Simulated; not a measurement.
All numbers below come from DFT PBE, scalar-relativistic, plane waves, PAW. Several structures of Rb3Sr2P3 from a search were relaxed, and the powder pattern of one of them was computed from 10° to 70° in 2θ (λ = 1.5406 Å).

Cu Kα1 powder pattern (kinematic, no thermal factors).
```
2θ (°)  relative intensity
 15.57                   5
 17.91                  14
 17.97                   3
 22.09                   2
 23.81                  40
 23.86                 100
 27.00                  16
 28.58                  40
 31.32                  50
 31.43                  85
 35.15                  14
 35.26                   1
 36.27                   3
 36.41                   9
 39.69                   5
 39.81                  21
 41.91                  19
 42.87                   1
 44.96                  36
 45.05                  30
 48.66                   1
 48.74                   6
 48.85                   4
 51.40                  27
 51.48                   4
 51.58                   5
 51.61                  24
 53.31                   9
 54.22                  13
 55.67                   5
 55.89                   9
 58.39                   6
 59.08                   1
 59.15                   3
 60.62                   2
 61.57                   1
 61.66                   6
 65.34                  13
 65.54                  11
 65.61                  10
 68.62                   1
```

Problem. Which structure gives it?
A. Space group P4mm (No. 99), tetragonal, a = 5.687 Å, c = 9.899 Å. Around Rb on a site of symmetry 4mm lie 1 Sr at 3.58 Å, 8 P at 4.08–4.25 Å, 4 Rb at 4.32 Å and 4 Sr at 4.37 Å; Sr on its first site has 5 P at 3.09 Å and 4 Rb at 4.37 Å; around P on a site of symmetry 4mm lie 1 Sr at 3.09 Å and 4 Rb at 3.40 Å; 3 more sites not described.
B. Space group R3m (No. 160), trigonal, a = 5.165 Å, c = 37.177 Å. Around Rb on its first site lie 3 P at 3.29 Å, 1 P at 3.83 Å, 3 Sr at 3.99 Å and 3 Rb at 4.01 Å; Sr on its first site is surrounded by 4 P at 3.09–3.24 Å, 3 Rb at 3.56 Å and 3 Rb at 3.98 Å; P on its first site is surrounded by 4 Sr at 3.21–3.24 Å, 3 Rb at 3.25 Å, 1 Rb at 3.83 Å and 3 P at 3.86 Å; 5 more sites not described.
C. Space group Cm (No. 8), monoclinic, a = 10.553 Å, b = 5.214 Å, c = 9.921 Å, β = 101.8°. Rb on its first site is surrounded by 2 P at 3.30 Å, 1 Sr at 3.50 Å, 3 P at 3.56–3.61 Å and 3 Rb at 3.58–3.64 Å; around Sr on its first site lie 3 P at 2.94–3.11 Å, 1 P at 3.62 Å, 3 Rb at 3.64–3.79 Å and 3 Rb at 4.01–4.15 Å; around P on its first site lie 1 P at 2.30 Å, 3 Sr at 2.94–3.05 Å, 3 Rb at 3.30–3.40 Å, 1 Rb at 3.62 Å and 1 Sr at 3.70 Å; 5 more sites not described.

Solution. A. Its strongest line, at 2θ = 23.86°, has d = λ/(2 sin θ) = 3.726 Å and is the (1 1 1) reflection of the conventional P4mm cell with a = 5.687 Å, c = 9.899 Å. The others have their strongest lines at 30.9° (Cm); 34.7° (R3m). In energy it lies 241 meV/atom above the lowest of those shown.

These are computed cells and needn't be stable.

Time and hardware: 3 of the runs behind this (PBE cell relaxation; inputs of 8 atoms) took 75 s to 3.5 min of wall time each, on 1 to 4 threads of Arm Neoverse V1. Launch command of the longest: `dft run input.yaml --threads 1 --pin off --max-ram 2560MiB --backend cpu --events-out ev --progress --plain --runs-dir out`. The hosts were shared, and the program was a development build.
